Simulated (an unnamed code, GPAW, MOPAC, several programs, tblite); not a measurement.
# TiTeSe (a single layer) from cheap methods to r2SCAN

Aim: run TiTeSe as a single layer in vacuum through methods of unlike cost and see what each gets, and at what price.

Computed with MOPAC, tblite, GPAW, the unnamed code (versions at each run) (no spin polarisation, static lattice; gaps from single points on the cell relaxed beforehand with r²SCAN, unless a step's input says otherwise).

### Step 1. The starting structure

Symmetry: P3m1, No. 156, trigonal system. Conventional cell: a = 3.632 Å, b = 3.632 Å, c = 31.281 Å, α = 90.00°, β = 90.00°, γ = 120.00°. Ti (site symmetry 3m) has 3 Se at 2.56 Å and 3 Te at 2.82 Å as nearest neighbours. Se (site symmetry 3m) is surrounded by 3 Ti at 2.56 Å. Around Te (site symmetry 3m) lie 3 Ti at 2.82 Å.

As a file:

```xyz
3
Lattice="3.6320 0.0000 0.0000 -1.8160 3.1454 0.0000 0.0000 0.0000 31.2814" Properties=species:S:1:pos:R:3 pbc="T T T"
Ti    0.0000    2.0970    9.1402
Se    1.8160    1.0485   10.6011
Te    1.8160    1.0485    7.2587
```

The cell holds a single layer (2H monolayer (Janus)) with vacuum along c; the form is built, and need not be the compound's stable one.

**Question.** The methods are PM6, PM7, GFN1-xTB (tblite), GFN2-xTB (tblite), PBE/single-zeta, coarse PBE, GLLB-SC, PBE, r2SCAN. What gap does r2SCAN give on this cell, and which other methods (full PBE left aside) come nearest to r2SCAN and farthest in gap?

| quantity | value |
| --- | --- |
| r2SCAN | gap 0.49 eV |
| gap: nearest and farthest of the other methods | PBE/single-zeta (-0.02 eV), GFN2-xTB (tblite) (-0.39 eV) |

In words: Among the 5 methods compared for the gap (full PBE left aside), PBE/single-zeta is nearest to r2SCAN and GFN2-xTB (tblite) farthest. A minimal basis or a coarse cutoff and mesh shifts results by its own error, so closeness to r2SCAN can be chance. Cluster runs see only the k-points that fold onto the zone centre, so their gaps can miss the band edges. GLLB-SC is compared with its derivative discontinuity added. PM7, PM6 ended in an unphysical state and are left out of the comparison. CPU times on this cell: r2SCAN itself (59 s). r2SCAN is a yardstick, not the truth: it usually gives gaps below the measured ones. Spin-orbit coupling is left out throughout, and with elements this heavy it can close so small a gap.

Hardware for the timed runs behind this: 1 to 2 threads of Arm Neoverse V1. The hosts were shared, and the unnamed code was a development build.
